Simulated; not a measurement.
**NbO in the CsCl-type structure**

Computed with an electronic-structure code (plane waves, PAW, 420 eV cutoff): PBEsol, scalar-relativistic, collinear spin, Γ-centred 12×12×12 mesh, 0.05 eV Gaussian smearing. The datasets are the program's generated set soft_2.

```
Nb O
1.0
     2.77563    0.00000    0.00000
     0.00000    2.77563    0.00000
     0.00000    0.00000    2.77563
Nb O
1 1
Direct
  0.00000 0.00000 0.00000
  0.50000 0.50000 0.50000
```

The cell came from substitution into a structure type; whether the compound takes it is for experiment to say.

Magnetic state: non-magnetic, site spin moments none.

The cell is relaxed to zero pressure at this level.

The cell has space group Pm-3m (read at 0.01 Å). In it the stress is 0.00, 0.00, 0.00, 0.00, 0.00, 0.00 GPa and the largest force component 0.000 eV/Å. Each change below starts from this cell, without further relaxation. Stress is in GPa, positive in compression, in the order xx, yy, zz, yz, xz, xy; energies are counted from the cell above and are free energies with the smearing's entropy, which match forces and stress in a metal.

Task: What happens when atom 2 (O) is moved by 0.05 Å along z?

Result: The energy changes by 1.6 meV per cell, and the force on it along the shift is -0.062 eV/Å (−F/u = 1.25 eV/Å²). Stress: 0.39, 0.39, -0.15, 0.00, 0.00, 0.00.
```tsv
atom	Fx (eV/Å)	Fy	Fz
Nb1	0.000	0.000	0.062
O2	0.000	0.000	-0.062
```
In a harmonic crystal the energy would rise by −½F·u = ½ × 1.25 × 0.05² eV = 1.6 meV, which matches.

Task: What stress follows from an engineering strain of 3 % in xz, atoms carried along?

Result: -0.04, 0.01, -0.04, 0.00, 2.47, 0.00 GPa; the energy changes by -5.0 meV per cell.
The stress changes with the wrong sign for a stable crystal (a clamped-atom constant of about -82 GPa), so the cell is unstable against this strain on this mesh; in a metal a finer mesh can change the sign.

The starting moments died out; a magnetic state reached from other starts isn't excluded. A displaced or strained copy of the relaxed cell lay 2.5 meV/atom lower, so the structure isn't a true minimum at this level, unless the mesh, which matters in a metal, makes it so.

Timing: 3 timed runs behind this (inputs of 2 atoms) took 12 to 18 s of wall time each, on 4 threads of Intel Xeon at 2.5 GHz (Skylake/Cascade Lake). Launch command: `dft run input.yaml --threads 4 --pin off --max-ram 4096MiB --backend cpu --events-out ev --progress --plain --runs-dir out`. The hosts were shared, so the times are rough. The program was a development build.
